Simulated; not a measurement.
CuO under changes of volume

One of the cells (9.643 Å³/atom); the others are scaled copies at fixed shape and fractional positions:

```
Cu O
1.0
     2.83633    0.00000    0.00000
    -1.41816    2.45633    0.00000
     0.00000    0.00000    2.76811
Cu O
1 1
Direct
  0.00000 0.00000 0.00000
  0.66667 0.33333 0.50000
```

Measurements of this composition are mostly on another form, of space group No. 15.

| Quantity | Value |
| --- | --- |
| Program | unnamed code |
| Functional | PBE |
| Potentials or basis | SSSP efficiency PAW |
| Cutoff | 1225 eV |
| Density cutoff | 12245 eV |
| k mesh | 11 × 11 × 10 |
| Occupations | fermi-dirac, width 0.05 eV |
| Spin | no spin polarisation |

```tsv
volume (Å³/atom)	energy over the lowest point (meV/atom)	pressure (GPa)
9.064	18.54	11.6
9.257	?	?
9.450	1.45	3.1
9.643	0.00	-0.5
9.836	2.60	-3.6
10.028	8.81	-6.5
10.221	18.22	-9.0
```

Problem. What does the run at 9.257 Å³/atom give?

Solution. Energy over the lowest point 7.44 meV/atom; pressure 7.1 GPa.

Worked out: A Birch-Murnaghan fit of order 3 (a polynomial in V^(-2/3)) to the other rows has its minimum at 9.61 Å³/atom with B0 = V·E''(V) = 171 GPa and B' = 4.7 at fixed shape and positions, which overstates the stiffness. It gives 7.44 meV/atom at 9.257 Å³/atom, against the run's 7.44, and -dE/dV = 7.0 GPa, against 7.1.

Energies are extrapolated to zero smearing.

Caveats: an odd number of electrons without spin polarisation forces a metal; a magnetic or distorted state may lie lower; the run has no spin polarisation.

Cost: 6 timed runs behind this (PBE single point; inputs of 2 atoms) took 5.9 to 8.5 s of wall time each (median 6.4 s), on 2 threads of Arm Neoverse V1. Launch command: `dft run input.yaml --threads 2 --pin off --max-ram 5632MiB --backend cpu --events-out ev --progress --plain --runs-dir out`. The hosts were shared with other jobs. The program was a development build.
